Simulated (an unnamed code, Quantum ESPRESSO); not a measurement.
# 1T-MgI2, 1 layer: response to a perpendicular field, part 4 of 5

How does 1T-MgI2, 1 layer respond to a gate-like field without added charge?

Quantum ESPRESSO 7.5; plane-wave DFT, LDA, GBRV ultrasoft pseudopotentials; geometry and cross-check by the unnamed code with PAW datasets.

So far. Step 6 (SCF with pw.x: field 0.1 V/Å): The dipole goes from 0.0000 to 0.0439 e Å, 0.4391 e Å per V/Å. Step 7 (Potential by pp.x): The slope in the vacuum is 0.100 eV/Å for an applied 0.10 V/Å, as it should be.

### 8. Ground state: field 0.2 V/Å

f2.in reads:

```
&control
  prefix = 'f2'
  outdir = './out'
  pseudo_dir = './pseudo'
  calculation = 'scf'
  tprnfor = .true.
  tefield = .true.
  dipfield = .true.
/
&system
  ibrav = 0
  nat = 3
  ntyp = 2
  ecutwfc = 40
  ecutrho = 200
  occupations = 'smearing'
  smearing = 'fd'
  degauss = 0.004
  edir = 3
  emaxpos = 0.97
  eopreg = 0.04
  eamp = 0.00388938
/
&electrons
  conv_thr = 1e-09
  mixing_beta = 0.4
  electron_maxstep = 120
  mixing_mode = 'plain'
  startingpot = 'file'
/
ATOMIC_SPECIES
  I   126.9045  i_lda_v1.uspp.F.UPF
  Mg  24.3050  mg_lda_v1.4.uspp.F.UPF
CELL_PARAMETERS angstrom
  4.20328043370624 0.00000000000000 0.00000000000000
  -2.10164021685312 3.64014763481968 -0.00000000000000
  0.00000000000000 -0.00000000000000 19.59210358590000
ATOMIC_POSITIONS crystal
  I   0.666666666667 0.333333333333 0.414564749467
  Mg  0.000000000000 -0.000000000000 0.500000246850
  I   0.333333333333 0.666666666667 0.585435003683
K_POINTS automatic
  6 6 1 0 0 0
```

Command:

```sh
$ cp -r out/f0.save out/f2.save
$ OMP_NUM_THREADS=1 mpirun -n 4 pw.x -nk 2 -in f2.in > f2.out
```

The program printed:

```text
[banner, memory and clock lines left out]
Program PWSCF v.7.5 starts
[...]
number of electrons       =        24.00
     number of Kohn-Sham states=           16
     kinetic-energy cutoff     =      40.0000  Ry
     charge density cutoff     =     200.0000  Ry
[...]
number of k points=    20  Fermi-Dirac smearing, width (Ry)=  0.0040
[...]
Dense  grid:    96473 G-vectors     FFT dimensions: (  36,  36, 180)
[...]
The initial density is read from file :
[...]
negative rho (up, down):  9.098E-05 0.000E+00
[...]
Starting wfcs are   13 randomized atomic wfcs +    3 random wfcs
[...]
negative rho (up, down):  9.020E-05 0.000E+00
[...]
estimated scf accuracy    <       0.01184379 Ry
[...]
negative rho (up, down):  9.029E-05 0.000E+00
[...]
estimated scf accuracy    <       0.01147865 Ry
[...]
negative rho (up, down):  9.048E-05 0.000E+00
[...]
estimated scf accuracy    <       0.00001073 Ry
[...]
negative rho (up, down):  9.055E-05 0.000E+00
[...]
estimated scf accuracy    <       0.00000448 Ry
[...]
negative rho (up, down):  9.065E-05 0.000E+00
[...]
estimated scf accuracy    <       0.00000044 Ry
[...]
negative rho (up, down):  9.071E-05 0.000E+00
[...]
estimated scf accuracy    <       0.00000010 Ry
[...]
negative rho (up, down):  9.074E-05 0.000E+00
[...]
estimated scf accuracy    <          3.8E-09 Ry
[...]
negative rho (up, down):  9.074E-05 0.000E+00
[...]
estimated scf accuracy    <          2.7E-09 Ry
[...]
negative rho (up, down):  9.074E-05 0.000E+00
[...]
Computed dipole along edir(3) :
        Dipole                0.1658 Ry au,          0.4215 Debye
        Dipole field          0.0010 Ry au,
        E field amplitude [Ha a.u.]:  3.8894E-03
        Potential amp.        0.2032 Ry
        Total length         35.5428 bohr
[...]
the Fermi energy is    -1.5547 ev
!    total energy              =    -254.67363319 Ry
     estimated scf accuracy    <          1.5E-11 Ry
     smearing contrib. (-TS)   =      -0.00000000 Ry
     internal energy E=F+TS    =    -254.67363319 Ry
[...]
one-electron contribution =    -575.02656300 Ry
     hartree contribution      =     285.61369869 Ry
     xc contribution           =    -111.32821802 Ry
     ewald contribution        =     146.06856833 Ry
     electric field correction =      -0.00111919 Ry
     convergence has been achieved in   9 iterations
     negative rho (up, down):  9.074E-05 0.000E+00
[...]
Total force =     0.017143     Total SCF correction =     0.000009
[...]
```

This step gave:

```
free energy                          : -3465.0113 eV
Fermi energy                         : -1.555 eV
dipole along the normal              : 0.08775 e·Å
valence top, on the run's zero       : -3.384 eV
conduction bottom, on the run's zero : 0.1065 eV
gap by band count                    : 3.490 eV
```

The dipole goes from 0.0000 to 0.0878 e Å, 0.4388 e Å per V/Å.

### 9. Electrostatic potential

f2.pot.in reads:

```
&inputpp
  prefix = 'f2'
  outdir = './out'
  filplot = 'f2.pot.dat'
  plot_num = 11
/
```

Command:

```sh
$ OMP_NUM_THREADS=1 mpirun -n 4 pp.x -in f2.pot.in > f2.pot.out
```

Numbers from this step:

```
slope of the potential above                                          : 0.2000 eV/Å
upper vacuum line continued to the top atoms, over the valence top    : 6.491 eV
slope of the potential below                                          : 0.2000 eV/Å
lower vacuum line continued to the bottom atoms, over the valence top : 6.859 eV
```

The slope in the vacuum is 0.200 eV/Å for an applied 0.20 V/Å, as it should be.

### 10. Bands along a path: field 0.2 V/Å

f2.bands.in reads:

```
&control
  prefix = 'f2.bands'
  outdir = './out'
  pseudo_dir = './pseudo'
  calculation = 'bands'
  tefield = .true.
  dipfield = .true.
/
&system
  ibrav = 0
  nat = 3
  ntyp = 2
  ecutwfc = 40
  ecutrho = 200
  occupations = 'smearing'
  smearing = 'fd'
  degauss = 0.004
  edir = 3
  emaxpos = 0.97
  eopreg = 0.04
  eamp = 0.00388938
  nbnd = 18
/
&electrons
  conv_thr = 1e-07
  mixing_beta = 0.4
  electron_maxstep = 120
  mixing_mode = 'local-TF'
/
ATOMIC_SPECIES
  I   126.9045  i_lda_v1.uspp.F.UPF
  Mg  24.3050  mg_lda_v1.4.uspp.F.UPF
CELL_PARAMETERS angstrom
  4.20328043370624 0.00000000000000 0.00000000000000
  -2.10164021685312 3.64014763481968 -0.00000000000000
  0.00000000000000 -0.00000000000000 19.59210358590000
ATOMIC_POSITIONS crystal
  I   0.666666666667 0.333333333333 0.414564749467
  Mg  0.000000000000 -0.000000000000 0.500000246850
  I   0.333333333333 0.666666666667 0.585435003683
K_POINTS crystal_b
4
  0.0000000000 0.0000000000 0.0000000000 14
  0.5000000000 0.0000000000 0.0000000000 14
  0.3333333333 0.3333333333 0.0000000000 14
  0.0000000000 0.0000000000 0.0000000000 1
```

Command:

```sh
$ cp -r out/f2.save out/f2.bands.save
$ cp out/f2.xml out/f2.bands.xml
$ OMP_NUM_THREADS=1 mpirun -n 4 pw.x -nk 4 -in f2.bands.in > f2.bands.out
```

The program printed:

```text
[banner, memory and clock lines left out]
Program PWSCF v.7.5 starts
[citation notice left out]

[...]
bravais-lattice index     =            0
     lattice parameter (alat)  =       7.9430  a.u.
     unit-cell volume          =    2022.9495 (a.u.)^3
     number of atoms/cell      =            3
     number of atomic types    =            2
     number of electrons       =        24.00
     number of Kohn-Sham states=           18
     kinetic-energy cutoff     =      40.0000  Ry
     charge density cutoff     =     200.0000  Ry
     Exchange-correlation=  SLA  PZ   NOGX NOGC
                           (   1   1   0   0   0   0   0)

[...]
PseudoPot. # 1 for I  read from file:
     ./pseudo/i_lda_v1.uspp.F.UPF
     Pseudo is Ultrasoft + core correction, Zval =  7.0
     Generated by new atomic code, or converted to UPF format
     Using radial grid of  893 points,  6 beta functions with:
                l(1) =   0
                l(2) =   0
                l(3) =   1
                l(4) =   1
                l(5) =   2
                l(6) =   2
     Q(r) pseudized with  8 coefficients,  rinner =    1.500   1.500   1.500
                                                       1.500   1.500

     PseudoPot. # 2 for Mg read from file:
     ./pseudo/mg_lda_v1.4.uspp.F.UPF
     Pseudo is Ultrasoft, Zval = 10.0
     Generated by new atomic code, or converted to UPF format
     Using radial grid of  821 points,  7 beta functions with:
                l(1) =   0
                l(2) =   0
                l(3) =   0
                l(4) =   1
                l(5) =   1
                l(6) =   2
                l(7) =   2
     Q(r) pseudized with  8 coefficients,  rinner =    1.200   1.200   1.200
                                                       1.200   1.200

     atomic species   valence    mass     pseudopotential
     I                 7.00   126.90450     I ( 1.00)
     Mg               10.00    24.30500     Mg( 1.00)

     No symmetry found

[...]
number of k points=    43  Fermi-Dirac smearing, width (Ry)=  0.0040
[...]
Dense  grid:    96473 G-vectors     FFT dimensions: (  36,  36, 180)

     Smooth grid:    69005 G-vectors     FFT dimensions: (  32,  32, 150)

     Check: negative core charge=   -0.000002

     The potential is recalculated from file :
     ./out/f2.bands.save/charge-density

     negative rho (up, down):  9.074E-05 0.000E+00

     Adding external electric field

     Computed dipole along edir(3) :
        Dipole                0.1658 Ry au,          0.4215 Debye
        Dipole field          0.0010 Ry au,

        E field amplitude [Ha a.u.]:  3.8894E-03
        Potential amp.        0.2032 Ry
        Total length         35.5428 bohr

     Starting wfcs are   13 randomized atomic wfcs +    5 random wfcs

     Band Structure Calculation
     Davidson diagonalization with overlap

     ethr =  4.17E-10,  avg # of iterations = 59.7

     End of band structure calculation

          k = 0.0000 0.0000 0.0000 (  8505 PWs)   bands (ev):

   -77.8177 -45.2427 -45.2427 -45.2425 -15.2318 -14.7207  -6.2938  -3.9784
    -3.6725  -3.6725  -3.3838  -3.3838   0.3817   1.3288   2.1169   3.0322
     3.2192   3.2192

          k = 0.0357 0.0206 0.0000 (  8523 PWs)   bands (ev):

   -77.8177 -45.2427 -45.2427 -45.2425 -15.2258 -14.7171  -6.2882  -3.9921
    -3.7124  -3.6895  -3.4304  -3.3855   0.4352   1.3866   2.1282   3.0206
     3.1141   3.2430

[...]
```

Band numbers count within the set of bands kept for display. The electronic bands at the labelled points (eV, zero at the highest filled level of the SCF mesh; v1 is the highest filled band, c1 the lowest empty one):

```csv
point,v4,v3,v2,v1,c1,c2,c3,c4
Γ,-0.29,-0.29,0.00,0.00,3.77,4.71,5.50,6.42
halfway,-1.22,-0.79,-0.47,-0.19,4.32,5.37,6.05,6.41
M,-1.29,-1.14,-0.64,-0.42,3.49,5.34,5.68,6.57
halfway,-1.78,-1.40,-0.75,-0.58,4.05,6.12,6.25,6.66
K,-2.32,-1.84,-0.73,-0.66,4.31,6.38,6.44,7.79
halfway,-1.59,-0.78,-0.66,-0.36,4.59,5.83,6.15,6.56
Γ,-0.29,-0.29,0.00,0.00,3.77,4.71,5.50,6.42
```

Upper empty bands that drop with the field can be states of the vacuum, held by the sawtooth; they depend on the cell's width.

Along this path the valence top lies at Γ and the conduction bottom at M.

### 11. Self-consistent run: field 0.4 V/Å

f3.in is the input of step 8 with these lines changed:

```diff
@@ -1,3 +1,3 @@
 &control
-  prefix = 'f2'
+  prefix = 'f3'
   outdir = './out'
@@ -21,3 +21,3 @@
   eopreg = 0.04
-  eamp = 0.00388938
+  eamp = 0.00777876
 /
```

Command:

```sh
$ cp -r out/f0.save out/f3.save
$ OMP_NUM_THREADS=1 mpirun -n 4 pw.x -nk 2 -in f3.in > f3.out
```

The program printed:

```text
[banner, memory and clock lines left out]
Program PWSCF v.7.5 starts
[...]
number of electrons       =        24.00
     number of Kohn-Sham states=           16
     kinetic-energy cutoff     =      40.0000  Ry
     charge density cutoff     =     200.0000  Ry
[...]
number of k points=    20  Fermi-Dirac smearing, width (Ry)=  0.0040
[...]
Dense  grid:    96473 G-vectors     FFT dimensions: (  36,  36, 180)
[...]
The initial density is read from file :
[...]
negative rho (up, down):  9.098E-05 0.000E+00
[...]
Starting wfcs are   13 randomized atomic wfcs +    3 random wfcs
[...]
negative rho (up, down):  8.757E-05 0.000E+00
[...]
estimated scf accuracy    <       0.04848656 Ry
[...]
negative rho (up, down):  8.797E-05 0.000E+00
[...]
estimated scf accuracy    <       0.04789636 Ry
[...]
negative rho (up, down):  8.839E-05 0.000E+00
[...]
estimated scf accuracy    <       0.00007494 Ry
[...]
negative rho (up, down):  8.902E-05 0.000E+00
[...]
estimated scf accuracy    <       0.00001117 Ry
[...]
negative rho (up, down):  8.951E-05 0.000E+00
[...]
estimated scf accuracy    <       0.00000107 Ry
[...]
negative rho (up, down):  8.983E-05 0.000E+00
[...]
estimated scf accuracy    <       0.00000018 Ry
[...]
negative rho (up, down):  8.992E-05 0.000E+00
[...]
estimated scf accuracy    <          8.4E-09 Ry
[...]
negative rho (up, down):  8.993E-05 0.000E+00
[...]
estimated scf accuracy    <          2.7E-09 Ry
[...]
negative rho (up, down):  8.993E-05 0.000E+00
[...]
Computed dipole along edir(3) :
        Dipole                0.3318 Ry au,          0.8434 Debye
        Dipole field          0.0021 Ry au,
        E field amplitude [Ha a.u.]:  7.7788E-03
        Potential amp.        0.4064 Ry
        Total length         35.5428 bohr
[...]
the Fermi energy is    -1.6359 ev
!    total energy              =    -254.67556872 Ry
     estimated scf accuracy    <          1.5E-10 Ry
     smearing contrib. (-TS)   =      -0.00000000 Ry
     internal energy E=F+TS    =    -254.67556872 Ry
[...]
one-electron contribution =    -575.01731301 Ry
     hartree contribution      =     285.60531446 Ry
     xc contribution           =    -111.32765998 Ry
     ewald contribution        =     146.06856833 Ry
     electric field correction =      -0.00447853 Ry
     convergence has been achieved in   9 iterations
     negative rho (up, down):  8.993E-05 0.000E+00
[...]
Total force =     0.018197     Total SCF correction =     0.000028
[...]
```

Read from the output:

| Quantity | Value |
| --- | --- |
| free energy | -3465.0376 eV |
| Fermi energy | -1.636 eV |
| dipole along the normal | 0.1756 e·Å |
| valence top, on the run's zero | -3.333 eV |
| conduction bottom, on the run's zero | 0.1257 eV |
| gap by band count | 3.459 eV |

The dipole goes from 0.0000 to 0.1756 e Å, 0.4390 e Å per V/Å.

### 12. Potential by pp.x

f3.pot.in reads:

```
&inputpp
  prefix = 'f3'
  outdir = './out'
  filplot = 'f3.pot.dat'
  plot_num = 11
/
```

Command:

```sh
$ OMP_NUM_THREADS=1 mpirun -n 4 pp.x -in f3.pot.in > f3.pot.out
```

Read from the output:

| Quantity | Value |
| --- | --- |
| slope of the potential above | 0.4000 eV/Å |
| upper vacuum line continued to the top atoms, over the valence top | 6.287 eV |
| slope of the potential below | 0.3999 eV/Å |
| lower vacuum line continued to the bottom atoms, over the valence top | 7.025 eV |

The slope in the vacuum is 0.400 eV/Å for an applied 0.40 V/Å, as it should be.

Each curve counts from the valence top of its own run.

The potential energy (potential at 0 V/Å) oscillates, so the rows of the table below give means over windows of 1 Å about each position, cut where the curve ends. Its maxima inside the range that stand out by 2 % of the span (Å: eV): 9.1: -0.127, 10.4: -0.127. Its minima: 8.2: -10.3, 9.8: -3.55, 11.4: -10.3.

The runs together. Table of potential energy by z; means over each step:

```csv
z (Å),potential at 0 V/Å (eV),potential at 0.1 V/Å (eV),potential at 0.2 V/Å (eV),potential at 0.4 V/Å (eV)
0,6.68,6.06,5.43,4.17
1,6.68,6.06,5.43,4.18
2,6.68,6.16,5.63,4.58
3,6.68,6.26,5.83,4.98
4,6.68,6.36,6.03,5.38
5,6.68,6.45,6.23,5.77
6,6.55,6.42,6.29,6.02
7,3.92,3.87,3.81,3.67
8,-7.81,-7.84,-7.88,-7.96
9,-2.24,-2.26,-2.29,-2.35
10,-2.13,-2.13,-2.13,-2.15
11,-5.68,-5.66,-5.65,-5.63
12,-3.34,-3.31,-3.28,-3.24
13,5.88,5.96,6.03,6.16
14,6.64,6.80,6.96,7.27
15,6.68,6.94,7.20,7.70
16,6.68,7.04,7.40,8.10
17,6.68,7.14,7.60,8.50
18,6.68,7.24,7.80,8.90
19,6.68,7.12,7.56,8.43
```

### 13. Band structure: field 0.4 V/Å

f3.bands.in is the input of step 10 with these lines changed:

```diff
@@ -1,3 +1,3 @@
 &control
-  prefix = 'f2.bands'
+  prefix = 'f3.bands'
   outdir = './out'
@@ -20,3 +20,3 @@
   eopreg = 0.04
-  eamp = 0.00388938
+  eamp = 0.00777876
   nbnd = 18
```

Command:

```sh
$ cp -r out/f3.save out/f3.bands.save
$ cp out/f3.xml out/f3.bands.xml
$ OMP_NUM_THREADS=1 mpirun -n 4 pw.x -nk 4 -in f3.bands.in > f3.bands.out
```

The program printed:

```text
[banner, memory and clock lines left out]
Program PWSCF v.7.5 starts
[citation notice left out]

[...]
bravais-lattice index     =            0
     lattice parameter (alat)  =       7.9430  a.u.
     unit-cell volume          =    2022.9495 (a.u.)^3
     number of atoms/cell      =            3
     number of atomic types    =            2
     number of electrons       =        24.00
     number of Kohn-Sham states=           18
     kinetic-energy cutoff     =      40.0000  Ry
     charge density cutoff     =     200.0000  Ry
     Exchange-correlation=  SLA  PZ   NOGX NOGC
                           (   1   1   0   0   0   0   0)

[...]
PseudoPot. # 1 for I  read from file:
     ./pseudo/i_lda_v1.uspp.F.UPF
     Pseudo is Ultrasoft + core correction, Zval =  7.0
     Generated by new atomic code, or converted to UPF format
     Using radial grid of  893 points,  6 beta functions with:
                l(1) =   0
                l(2) =   0
                l(3) =   1
                l(4) =   1
                l(5) =   2
                l(6) =   2
     Q(r) pseudized with  8 coefficients,  rinner =    1.500   1.500   1.500
                                                       1.500   1.500

     PseudoPot. # 2 for Mg read from file:
     ./pseudo/mg_lda_v1.4.uspp.F.UPF
     Pseudo is Ultrasoft, Zval = 10.0
     Generated by new atomic code, or converted to UPF format
     Using radial grid of  821 points,  7 beta functions with:
                l(1) =   0
                l(2) =   0
                l(3) =   0
                l(4) =   1
                l(5) =   1
                l(6) =   2
                l(7) =   2
     Q(r) pseudized with  8 coefficients,  rinner =    1.200   1.200   1.200
                                                       1.200   1.200

     atomic species   valence    mass     pseudopotential
     I                 7.00   126.90450     I ( 1.00)
     Mg               10.00    24.30500     Mg( 1.00)

     No symmetry found

[...]
number of k points=    43  Fermi-Dirac smearing, width (Ry)=  0.0040
[...]
Dense  grid:    96473 G-vectors     FFT dimensions: (  36,  36, 180)

     Smooth grid:    69005 G-vectors     FFT dimensions: (  32,  32, 150)

     Check: negative core charge=   -0.000002

     The potential is recalculated from file :
     ./out/f3.bands.save/charge-density

     negative rho (up, down):  8.993E-05 0.000E+00

     Adding external electric field

     Computed dipole along edir(3) :
        Dipole                0.3318 Ry au,          0.8434 Debye
        Dipole field          0.0021 Ry au,

        E field amplitude [Ha a.u.]:  7.7788E-03
        Potential amp.        0.4064 Ry
        Total length         35.5428 bohr

     Starting wfcs are   13 randomized atomic wfcs +    5 random wfcs

     Band Structure Calculation
     Davidson diagonalization with overlap

     ethr =  4.17E-10,  avg # of iterations = 59.9

     End of band structure calculation

          k = 0.0000 0.0000 0.0000 (  8505 PWs)   bands (ev):

   -77.7935 -45.2185 -45.2185 -45.2183 -15.2258 -14.6811  -6.2758  -3.9523
    -3.6773  -3.6773  -3.3331  -3.3331   0.3762   1.3422   1.3955   2.6066
     3.2402   3.2402

          k = 0.0357 0.0206 0.0000 (  8523 PWs)   bands (ev):

   -77.7935 -45.2185 -45.2185 -45.2183 -15.2199 -14.6773  -6.2702  -3.9681
    -3.7143  -3.6931  -3.3803  -3.3360   0.4288   1.3757   1.4346   2.6052
     3.1817   3.2640

[...]
```

Band numbers count within the set of bands kept for display. Electronic bands along the path, in eV, zero at the highest filled level of the SCF mesh; v1 is the highest filled band, c1 the lowest empty one:

```csv
point,v4,v3,v2,v1,c1,c2,c3,c4
Γ,-0.34,-0.34,0.00,0.00,3.71,4.68,4.73,5.94
halfway,-1.23,-0.83,-0.49,-0.20,4.29,5.16,5.57,6.15
M,-1.33,-1.18,-0.66,-0.44,3.46,5.30,5.64,6.51
halfway,-1.81,-1.43,-0.77,-0.59,4.01,6.06,6.23,6.61
K,-2.33,-1.86,-0.78,-0.66,4.28,6.31,6.43,7.65
halfway,-1.61,-0.83,-0.66,-0.38,4.56,5.43,6.04,6.22
Γ,-0.34,-0.34,0.00,0.00,3.71,4.68,4.73,5.94
```

Upper empty bands that drop with the field can be states of the vacuum, held by the sawtooth; they depend on the cell's width.

Along this path the valence top lies at Γ and the conduction bottom at M.

[end of part 4 of 5]

[Logs are printed without paths, hosts, clocks, repeated set-up lines and the standing remarks that a program may print on its own settings, such as how far it seeks lower states.]

[Hosts, paths, dates, database ids (printed as entryN), source tags and the programs' standing remarks are cut or masked in the printed files.]

[Maps of the electrostatic potential energy from the unnamed code leave out the sawtooth potential of an applied field or a dipole correction, so their vacuum need not be flat; planar profiles and work functions include it.]
